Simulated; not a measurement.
All numbers below come from DFT PBE, scalar-relativistic, plane waves, PAW. Settings: cutoff 420 eV, Γ-centred meshes spaced at most about 0.3 Å⁻¹ (2π included), Gaussian smearing. No spin polarisation.

All energies are static (0 K, no zero-point motion).

Question: Order these relaxed structures of LuAl3N4 by energy, lowest first, with the energy over the lowest of them.
A. Space group I-42m (No. 121), tetragonal, a = 4.628 Å, c = 9.009 Å. Around Lu lie 4 N at 2.17 Å and 12 Al at 3.23–3.27 Å; Al on a site of symmetry -42m is surrounded by 4 N at 1.92 Å, 8 Al at 3.23 Å and 4 Lu at 3.27 Å; around Al on a site of symmetry -4 lie 4 N at 1.94 Å, 4 Lu at 3.23 Å and 8 Al at 3.23–3.27 Å; N has 3 Al at 1.92–1.94 Å and 1 Lu at 2.17 Å.
B. Space group P6_3mc (No. 186), hexagonal, a = 6.585 Å, c = 5.145 Å. Lu has 4 N at 2.15–2.27 Å, 1 N at 2.88 Å and 12 Al at 3.19–3.30 Å; Al has 4 N at 1.90–2.02 Å, 6 Al at 3.15 Å, 4 Lu at 3.19–3.30 Å and 1 N at 3.25 Å; N on a site of symmetry m has 3 Al at 1.90 Å and 1 Lu at 2.15 Å; N on a site of symmetry 3m is surrounded by 3 Al at 2.02 Å and 1 Lu at 2.27 Å.

Answer: B (0 meV/atom), A (45 meV/atom). Counting N atoms around Al and Lu (those within 1.25 times the shortest such distance or 1.15 times the sum of covalent radii; a plus sign parts nearer from farther groups): B has Lu 4+1, Al 4; A has Lu 4, Al 4. Both come from invented guesses. The lowest form computed isn't among them: it has Lu and Al ordered on wurtzite sites, space group Pmn2_1 (No. 31), 12.0 Å³/atom and lies 28 meV/atom below the best shown.

Cells relaxed within their symmetry can be saddle points. Some structure types and database cells were kept out of the candidates from the start, so a known form may be missing.
